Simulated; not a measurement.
# Mo/AlN/Mo: conductance against the thickness of the layer, part 5 of 6

How fast does the current through Mo/AlN/Mo fall with each added layer? Both electrodes are Mo bcc(001); the barrier is AlN zinc blende(001) (N and N faces). In the first transport cell, after relaxation, the nearest pair of electrode and barrier is Mo–N at 2.11 Å, at a slant, at the lower face and Mo–N at 2.16 Å, at a slant, at the upper one. All share a net of side 3.15 Å, which strains the lower electrode by +0.0 % and the barrier by +1.2 %, against typed lattice constants near PBE's. The first steps treat the bulk electrodes alone.

PBE DFT, plane waves, PAW files (the session's first sound run).

So far, transmission at the Fermi level (a spin, zone mean): step 4 (T(E) of the junction) 7.8e-4; step 5 (conductance on a fine mesh, atomic planes in the barrier 5, gap between the …) 0.0525; step 6 (conductance on a fine mesh, atomic planes in the barrier 7, gap between the …) 0.00341; step 7 (conductance, 31 atoms) 0.00111. Also channels of the lower lead: step 4 1.62.

## 8. Conductance on a fine mesh, atomic planes in the barrier 11, gap between the electrodes 13.83 Å

Level of this step: PBE DFT, plane waves, PAW files; ballistic transmission by layer matching between semi-infinite leads.

System of this step: Mo/AlN/Mo. The cell holds 33 atoms: 22 Mo, 6 N and 5 Al. Its edges and angles: a = 3.150 Å, b = 3.150 Å, c = 59.547 Å, α = 90.0°, β = 90.0°, γ = 90.0°. Regions: left electrode, 11 atoms (11 Mo); barrier, 11 atoms (6 N and 5 Al); right electrode, 11 atoms (11 Mo). Vacuum lies along c.

Barrier layers are added or taken out in the middle, and the relaxed faces stay.

input.yaml reads:

```yaml
crystal:
  lattice:
    - [3.15, 0.0, 0.0]
    - [0.0, 3.15, 0.0]
    - [0.0, 0.0, 59.547210357]
  atoms:
    - { symbol: Mo, position: [0.0, 0.0, 0.1175537856] }
    - { symbol: Mo, position: [0.5, 0.5, 0.1441479336] }
    - { symbol: Mo, position: [0.0, 0.0, 0.1707420815] }
    - { symbol: Mo, position: [0.5, 0.5, 0.1973362295] }
    - { symbol: Mo, position: [0.0, 0.0, 0.2239303775] }
    - { symbol: Mo, position: [0.5, 0.5, 0.2505245254] }
    - { symbol: Mo, position: [0.0, 0.0, 0.2771186734] }
    - { symbol: Mo, position: [0.5, 0.5, 0.3037128213] }
    - { symbol: Mo, position: [0.0, 0.0, 0.3303069693] }
    - { symbol: Mo, position: [0.5, 0.5, 0.3569011173] }
    - { symbol: Mo, position: [0.0, 0.0, 0.3838690035] }
    - { symbol: "N", position: [0.5, 0.0, 0.4074230178] }
    - { symbol: Al, position: [0.5, 0.5, 0.4252060146] }
    - { symbol: "N", position: [0.0, 0.5, 0.4437507195] }
    - { symbol: Al, position: [0.0, 0.0, 0.4618675001] }
    - { symbol: "N", position: [0.5, 0.0, 0.4803162449] }
    - { symbol: Al, position: [0.5, 0.5, 0.4984267313] }
    - { symbol: "N", position: [0.0, 0.5, 0.5168754761] }
    - { symbol: Al, position: [0.0, 0.0, 0.5349859625] }
    - { symbol: "N", position: [0.5, 0.0, 0.5534172284] }
    - { symbol: Al, position: [0.5, 0.5, 0.5715337201] }
    - { symbol: "N", position: [0.0, 0.5, 0.5913786567] }
    - { symbol: Mo, position: [0.5, 0.5, 0.616128187] }
    - { symbol: Mo, position: [0.0, 0.0, 0.6430988827] }
    - { symbol: Mo, position: [0.5, 0.5, 0.6696930307] }
    - { symbol: Mo, position: [0.0, 0.0, 0.6962871787] }
    - { symbol: Mo, position: [0.5, 0.5, 0.7228813266] }
    - { symbol: Mo, position: [0.0, 0.0, 0.7494754746] }
    - { symbol: Mo, position: [0.5, 0.5, 0.7760696225] }
    - { symbol: Mo, position: [0.0, 0.0, 0.8026637705] }
    - { symbol: Mo, position: [0.5, 0.5, 0.8292579185] }
    - { symbol: Mo, position: [0.0, 0.0, 0.8558520664] }
    - { symbol: Mo, position: [0.5, 0.5, 0.8824462144] }
kpoints:
  mp_grid: { grid: [8, 8, 1] }
scf:
  occupations: { method: fermi_dirac, width: 0.1 }
  max_iter: 150
hamiltonian:
  xc: pbe
output:
  transmission:
    kmesh: [26, 26]
    e_range: [-0.26, 0.27]
    de: 0.0375
    leads: [[4, 5], [27, 28]]
```

Command:

```
$ dft run input.yaml --threads 4 --pin off --max-ram 12288MiB --backend cpu --events-out ev --progress --plain --runs-dir out
```

Numbers of over 12 decimals in the logs are rounded to 6 here.

What it wrote:

```text
[...]
Crystal: 33 atoms, lattice volume = 590.857 Å³
Basis set: ecut = 420 eV, 11639 PW (Γ)
Bands: 212, of which v1, the nominal top of the filled ones, is band 177 counted from 1 (176 counted from 0)
Symmetry: 4 space group operations
[...]
k-points: 25 of 64
[...]
channels       : 1.606509e0 a spin
[...]
slowest decay  : 0.0099 /Å at (0.2308, 0.1923)
[...]
filled         : 31.5 meV under the level at which it is neutral
    channels       : 1.612426e0 a spin
[...]
slowest decay  : 0.0651 /Å at (0.4615, 0.1923)
  junction   : crystal 0 to crystal 1, 14.82 to 44.54 Å
    transmission   : 7.346633e-5 a spin
[...]
resistance     : 1.7774e1 Ω µm² beyond half of each lead's own
[key lines of the parts left out:]
SCF converged after 10 iterations
Free energy (F): -114031.589216 eV
Fermi energy:    13.081115 eV
```

Wall time 11 min (4 threads of Arm Neoverse V1, shared host); peak memory 3.8 GiB.

G = 5.6e10 S/m² (1/G = 17.8 Ω µm²), 0.061 times the step before of this kind. The largest error estimate is 73 %, from the leads' potential steps. In the worse lead the potential repeats within 55 meV, which the program flags as too much for a lead, so G carries that doubt.

## 9. Conductance, atomic planes in the barrier 13, gap between the electrodes 16.01 Å

System of this step: Mo/AlN/Mo. The cell holds 35 atoms: 22 Mo, 7 N and 6 Al. Cell: a = 3.150 Å, b = 3.150 Å, c = 61.724 Å, α = 90.0°, β = 90.0°, γ = 90.0°. Regions: left electrode, 11 atoms (11 Mo); barrier, 13 atoms (7 N and 6 Al); right electrode, 11 atoms (11 Mo). Vacuum lies along c.

Barrier layers are added or taken out in the middle, and the relaxed faces stay.

input.yaml reads:

```yaml
crystal:
  lattice:
    - [3.15, 0.0, 0.0]
    - [0.0, 3.15, 0.0]
    - [0.0, 0.0, 61.7242105883]
  atoms:
    - { symbol: Mo, position: [0.0, 0.0, 0.1134076877] }
    - { symbol: Mo, position: [0.5, 0.5, 0.1390638656] }
    - { symbol: Mo, position: [0.0, 0.0, 0.1647200434] }
    - { symbol: Mo, position: [0.5, 0.5, 0.1903762212] }
    - { symbol: Mo, position: [0.0, 0.0, 0.216032399] }
    - { symbol: Mo, position: [0.5, 0.5, 0.2416885769] }
    - { symbol: Mo, position: [0.0, 0.0, 0.2673447547] }
    - { symbol: Mo, position: [0.5, 0.5, 0.2930009325] }
    - { symbol: Mo, position: [0.0, 0.0, 0.3186571103] }
    - { symbol: Mo, position: [0.5, 0.5, 0.3443132882] }
    - { symbol: Mo, position: [0.0, 0.0, 0.3703300226] }
    - { symbol: "N", position: [0.5, 0.0, 0.3930532916] }
    - { symbol: Al, position: [0.5, 0.5, 0.4102090858] }
    - { symbol: "N", position: [0.0, 0.5, 0.4280997227] }
    - { symbol: Al, position: [0.0, 0.0, 0.4455775282] }
    - { symbol: "N", position: [0.5, 0.0, 0.4633755896] }
    - { symbol: Al, position: [0.5, 0.5, 0.4808473229] }
    - { symbol: "N", position: [0.0, 0.5, 0.4986453842] }
    - { symbol: Al, position: [0.0, 0.0, 0.5161171175] }
    - { symbol: "N", position: [0.5, 0.0, 0.5339151789] }
    - { symbol: Al, position: [0.5, 0.5, 0.5513869121] }
    - { symbol: "N", position: [0.0, 0.5, 0.569168111] }
    - { symbol: Al, position: [0.0, 0.0, 0.5866456378] }
    - { symbol: "N", position: [0.5, 0.0, 0.6057906475] }
    - { symbol: Mo, position: [0.0, 0.0, 0.629667267] }
    - { symbol: Mo, position: [0.5, 0.5, 0.6556867118] }
    - { symbol: Mo, position: [0.0, 0.0, 0.6813428897] }
    - { symbol: Mo, position: [0.5, 0.5, 0.7069990675] }
    - { symbol: Mo, position: [0.0, 0.0, 0.7326552453] }
    - { symbol: Mo, position: [0.5, 0.5, 0.7583114231] }
    - { symbol: Mo, position: [0.0, 0.0, 0.783967601] }
    - { symbol: Mo, position: [0.5, 0.5, 0.8096237788] }
    - { symbol: Mo, position: [0.0, 0.0, 0.8352799566] }
    - { symbol: Mo, position: [0.5, 0.5, 0.8609361344] }
    - { symbol: Mo, position: [0.0, 0.0, 0.8865923123] }
kpoints:
  mp_grid: { grid: [8, 8, 1] }
scf:
  occupations: { method: fermi_dirac, width: 0.1 }
  max_iter: 150
hamiltonian:
  xc: pbe
output:
  transmission:
    kmesh: [26, 26]
    e_range: [-0.26, 0.27]
    de: 0.0375
    leads: [[4, 5], [29, 30]]
```

What it wrote:

```text
[...]
Crystal: 35 atoms, lattice volume = 612.458 Å³
Basis set: ecut = 420 eV, 12095 PW (Γ)
Bands: 217, of which v1, the nominal top of the filled ones, is band 181 counted from 1 (180 counted from 0)
Symmetry: 4 space group operations
[...]
k-points: 25 of 64
[...]
channels       : 1.606509e0 a spin
[...]
slowest decay  : 0.0099 /Å at (0.2308, 0.1923)
[...]
filled         : 31.5 meV under the level at which it is neutral
    channels       : 1.612426e0 a spin
[...]
slowest decay  : 0.0650 /Å at (0.4615, 0.1923)
  junction   : crystal 0 to crystal 1, 14.82 to 46.71 Å
    transmission   : 3.431387e-5 a spin
[...]
resistance     : 3.7743e1 Ω µm² beyond half of each lead's own
[key lines of the parts left out:]
SCF converged after 11 iterations
Free energy (F): -114955.794641 eV
Fermi energy:    12.924030 eV
```

The job ended after 12 min (4 threads; peak memory 4 GiB).

G = 2.6e10 S/m² (1/G = 37.7 Ω µm²), 0.47 times the step before of this kind. Apart from band edges and resonances, the largest error estimate is 47 %, from the leads' potential steps. For edges and narrow resonances that could lie between the energies solved the program puts 388 %, while dropping every other energy moves G by 2.4 %. In the worse lead the potential repeats within 55 meV, which the program flags as too much for a lead, so G carries that doubt.

## 10. Conductance, atomic planes in the barrier 15, gap between the electrodes 18.18 Å

System of this step: Mo/AlN/Mo. The cell holds 37 atoms: 22 Mo, 8 N and 7 Al. Its edges and angles: a = 3.150 Å, b = 3.150 Å, c = 63.901 Å, α = 90.0°, β = 90.0°, γ = 90.0°. Regions: left electrode, 11 atoms (11 Mo); barrier, 15 atoms (8 N and 7 Al); right electrode, 11 atoms (11 Mo). Vacuum lies along c.

Barrier layers are added or taken out in the middle, and the relaxed faces stay.

input.yaml reads:

```yaml
crystal:
  lattice:
    - [3.15, 0.0, 0.0]
    - [0.0, 3.15, 0.0]
    - [0.0, 0.0, 63.9012108196]
  atoms:
    - { symbol: Mo, position: [0.0, 0.0, 0.1095440902] }
    - { symbol: Mo, position: [0.5, 0.5, 0.1343262078] }
    - { symbol: Mo, position: [0.0, 0.0, 0.1591083254] }
    - { symbol: Mo, position: [0.5, 0.5, 0.183890443] }
    - { symbol: Mo, position: [0.0, 0.0, 0.2086725607] }
    - { symbol: Mo, position: [0.5, 0.5, 0.2334546783] }
    - { symbol: Mo, position: [0.0, 0.0, 0.2582367959] }
    - { symbol: Mo, position: [0.5, 0.5, 0.2830189135] }
    - { symbol: Mo, position: [0.0, 0.0, 0.3078010312] }
    - { symbol: Mo, position: [0.5, 0.5, 0.3325831488] }
    - { symbol: Mo, position: [0.0, 0.0, 0.3577135395] }
    - { symbol: "N", position: [0.5, 0.0, 0.3796626673] }
    - { symbol: Al, position: [0.5, 0.5, 0.3962339942] }
    - { symbol: "N", position: [0.0, 0.5, 0.4135151291] }
    - { symbol: Al, position: [0.0, 0.0, 0.4303974969] }
    - { symbol: "N", position: [0.5, 0.0, 0.4475892101] }
    - { symbol: Al, position: [0.5, 0.5, 0.4644657126] }
    - { symbol: "N", position: [0.0, 0.5, 0.4816574257] }
    - { symbol: Al, position: [0.0, 0.0, 0.4985339282] }
    - { symbol: "N", position: [0.5, 0.0, 0.5157256414] }
    - { symbol: Al, position: [0.5, 0.5, 0.5326021439] }
    - { symbol: "N", position: [0.0, 0.5, 0.5497938571] }
    - { symbol: Al, position: [0.0, 0.0, 0.5666703595] }
    - { symbol: "N", position: [0.5, 0.0, 0.5838457847] }
    - { symbol: Al, position: [0.5, 0.5, 0.6007278834] }
    - { symbol: "N", position: [0.0, 0.5, 0.6192206568] }
    - { symbol: Mo, position: [0.5, 0.5, 0.6422838424] }
    - { symbol: Mo, position: [0.0, 0.0, 0.6674168512] }
    - { symbol: Mo, position: [0.5, 0.5, 0.6921989688] }
    - { symbol: Mo, position: [0.0, 0.0, 0.7169810865] }
    - { symbol: Mo, position: [0.5, 0.5, 0.7417632041] }
    - { symbol: Mo, position: [0.0, 0.0, 0.7665453217] }
    - { symbol: Mo, position: [0.5, 0.5, 0.7913274393] }
    - { symbol: Mo, position: [0.0, 0.0, 0.816109557] }
    - { symbol: Mo, position: [0.5, 0.5, 0.8408916746] }
    - { symbol: Mo, position: [0.0, 0.0, 0.8656737922] }
    - { symbol: Mo, position: [0.5, 0.5, 0.8904559098] }
kpoints:
  mp_grid: { grid: [8, 8, 1] }
scf:
  occupations: { method: fermi_dirac, width: 0.1 }
  max_iter: 150
hamiltonian:
  xc: pbe
output:
  transmission:
    kmesh: [26, 26]
    e_range: [-0.26, 0.27]
    de: 0.0375
    leads: [[4, 5], [31, 32]]
```

What it wrote:

```text
[...]
Crystal: 37 atoms, lattice volume = 634.060 Å³
Basis set: ecut = 420 eV, 12493 PW (Γ)
Bands: 222, of which v1, the nominal top of the filled ones, is band 185 counted from 1 (184 counted from 0)
Symmetry: 4 space group operations
[...]
k-points: 25 of 64
[...]
channels       : 1.606509e0 a spin
[...]
slowest decay  : 0.0099 /Å at (0.2308, 0.1923)
[...]
filled         : 31.5 meV under the level at which it is neutral
    channels       : 1.612426e0 a spin
[...]
slowest decay  : 0.0651 /Å at (0.4615, 0.1923)
  junction   : crystal 0 to crystal 1, 14.82 to 48.89 Å
    transmission   : 2.680263e-6 a spin
[...]
resistance     : 4.6466e2 Ω µm² beyond half of each lead's own
[key lines of the parts left out:]
SCF converged after 12 iterations
Free energy (F): -115879.999564 eV
Fermi energy:    12.777667 eV
```

Run time: 14 min. Hardware: 4 threads; peak memory 4.2 GiB.

One spin. Transmission, zone mean against energy, zero at the Fermi level:

```
energy (eV)  transmission, zone mean
     -0.260                   7.5e-6
     -0.223                   6.4e-6
     -0.185                   5.4e-6
     -0.147                   4.4e-6
     -0.110                   3.5e-6
     -0.072                   3.2e-6
     -0.035                   2.8e-6
      0.003                   2.7e-6
      0.040                   2.5e-6
      0.077                   2.5e-6
      0.115                   2.5e-6
      0.152                   2.6e-6
      0.190                   2.8e-6
      0.228                   3.0e-6
      0.265                   3.2e-6
```

G = 2.2e9 S/m² (1/G = 465 Ω µm²), 0.081 times the step before of this kind. The largest error estimate is 57 %, from the leads' potential steps. In the worse lead the potential repeats within 55 meV, which the program flags as too much for a lead, so G carries that doubt.

## 11. Conductance on a fine mesh, atomic planes in the barrier 19, gap between the electrodes 22.54 Å

System of this step: Mo/AlN/Mo. The cell holds 41 atoms: 22 Mo, 10 N and 9 Al. Its edges and angles: a = 3.150 Å, b = 3.150 Å, c = 68.255 Å, α = 90.0°, β = 90.0°, γ = 90.0°. Regions: left electrode, 11 atoms (11 Mo); barrier, 19 atoms (10 N and 9 Al); right electrode, 11 atoms (11 Mo). Vacuum lies along c.

Barrier layers are added or taken out in the middle, and the relaxed faces stay.

input.yaml reads:

```yaml
crystal:
  lattice:
    - [3.15, 0.0, 0.0]
    - [0.0, 3.15, 0.0]
    - [0.0, 0.0, 68.2552112823]
  atoms:
    - { symbol: Mo, position: [0.0, 0.0, 0.1025562718] }
    - { symbol: Mo, position: [0.5, 0.5, 0.1257575379] }
    - { symbol: Mo, position: [0.0, 0.0, 0.1489588041] }
    - { symbol: Mo, position: [0.5, 0.5, 0.1721600702] }
    - { symbol: Mo, position: [0.0, 0.0, 0.1953613364] }
    - { symbol: Mo, position: [0.5, 0.5, 0.2185626025] }
    - { symbol: Mo, position: [0.0, 0.0, 0.2417638687] }
    - { symbol: Mo, position: [0.5, 0.5, 0.2649651348] }
    - { symbol: Mo, position: [0.0, 0.0, 0.288166401] }
    - { symbol: Mo, position: [0.5, 0.5, 0.3113676671] }
    - { symbol: Mo, position: [0.0, 0.0, 0.33489499] }
    - { symbol: "N", position: [0.5, 0.0, 0.3554439828] }
    - { symbol: Al, position: [0.5, 0.5, 0.3709582246] }
    - { symbol: "N", position: [0.0, 0.5, 0.3871369957] }
    - { symbol: Al, position: [0.0, 0.0, 0.4029424372] }
    - { symbol: "N", position: [0.5, 0.0, 0.4190374909] }
    - { symbol: Al, position: [0.5, 0.5, 0.4348374411] }
    - { symbol: "N", position: [0.0, 0.5, 0.4509324948] }
    - { symbol: Al, position: [0.0, 0.0, 0.466732445] }
    - { symbol: "N", position: [0.5, 0.0, 0.4828274987] }
    - { symbol: Al, position: [0.5, 0.5, 0.4986274489] }
    - { symbol: "N", position: [0.0, 0.5, 0.5147225026] }
    - { symbol: Al, position: [0.0, 0.0, 0.5305224529] }
    - { symbol: "N", position: [0.5, 0.0, 0.5466175065] }
    - { symbol: Al, position: [0.5, 0.5, 0.5624174568] }
    - { symbol: "N", position: [0.0, 0.5, 0.5785125105] }
    - { symbol: Al, position: [0.0, 0.0, 0.5943124607] }
    - { symbol: "N", position: [0.5, 0.0, 0.6103922654] }
    - { symbol: Al, position: [0.5, 0.5, 0.6261974548] }
    - { symbol: "N", position: [0.0, 0.5, 0.6435105741] }
    - { symbol: Mo, position: [0.5, 0.5, 0.6651025589] }
    - { symbol: Mo, position: [0.0, 0.0, 0.6886323329] }
    - { symbol: Mo, position: [0.5, 0.5, 0.711833599] }
    - { symbol: Mo, position: [0.0, 0.0, 0.7350348652] }
    - { symbol: Mo, position: [0.5, 0.5, 0.7582361313] }
    - { symbol: Mo, position: [0.0, 0.0, 0.7814373975] }
    - { symbol: Mo, position: [0.5, 0.5, 0.8046386636] }
    - { symbol: Mo, position: [0.0, 0.0, 0.8278399298] }
    - { symbol: Mo, position: [0.5, 0.5, 0.8510411959] }
    - { symbol: Mo, position: [0.0, 0.0, 0.8742424621] }
    - { symbol: Mo, position: [0.5, 0.5, 0.8974437282] }
kpoints:
  mp_grid: { grid: [8, 8, 1] }
scf:
  occupations: { method: fermi_dirac, width: 0.1 }
  max_iter: 150
hamiltonian:
  xc: pbe
output:
  transmission:
    kmesh: [26, 26]
    e_range: [-0.26, 0.27]
    de: 0.0375
    leads: [[4, 5], [35, 36]]
```

What it wrote:

```text
[...]
Crystal: 41 atoms, lattice volume = 677.262 Å³
Basis set: ecut = 420 eV, 13357 PW (Γ)
Bands: 234, of which v1, the nominal top of the filled ones, is band 193 counted from 1 (192 counted from 0)
Symmetry: 4 space group operations
[...]
k-points: 25 of 64
[...]
channels       : 1.606509e0 a spin
[...]
slowest decay  : 0.0099 /Å at (0.2308, 0.1923)
[...]
filled         : 31.5 meV under the level at which it is neutral
    channels       : 1.612426e0 a spin
[...]
slowest decay  : 0.0651 /Å at (0.4615, 0.1923)
  junction   : crystal 0 to crystal 1, 14.82 to 53.24 Å
    transmission   : 1.616510e-7 a spin
[...]
resistance     : 7.4373e3 Ω µm² beyond half of each lead's own
[key lines of the parts left out:]
SCF converged after 12 iterations
Free energy (F): -117728.410295 eV
Fermi energy:    12.512922 eV
```

The job ended after 14 min (4 threads; peak memory 4.7 GiB).

One spin. The transmission, zone mean by energy, zero at the Fermi level:

```
energy (eV)  transmission, zone mean
     -0.260                   5.5e-7
     -0.223                   4.6e-7
     -0.185                   3.8e-7
     -0.147                   3.1e-7
     -0.110                   2.5e-7
     -0.072                   2.1e-7
     -0.035                   1.7e-7
      0.003                   1.6e-7
      0.040                   1.5e-7
      0.077                   1.4e-7
      0.115                   1.5e-7
      0.152                   1.5e-7
      0.190                   1.6e-7
      0.228                   1.8e-7
      0.265                   1.9e-7
```

G = 1.3e8 S/m² (1/G = 7437 Ω µm²), 0.062 times the step before of this kind. The largest error estimate is 56 %, from the leads' potential steps. In the worse lead the potential repeats within 55 meV, which the program flags as too much for a lead, so G carries that doubt.

(Part 5 of 6 ends here.)

[Logs are printed without paths, hosts, clocks, repeated set-up lines and the standing remarks that a program may print on its own settings, such as how far it seeks lower states.]

[Hosts, paths, dates, database ids (printed as entryN), source tags and the programs' standing remarks are cut or masked in the printed files.]
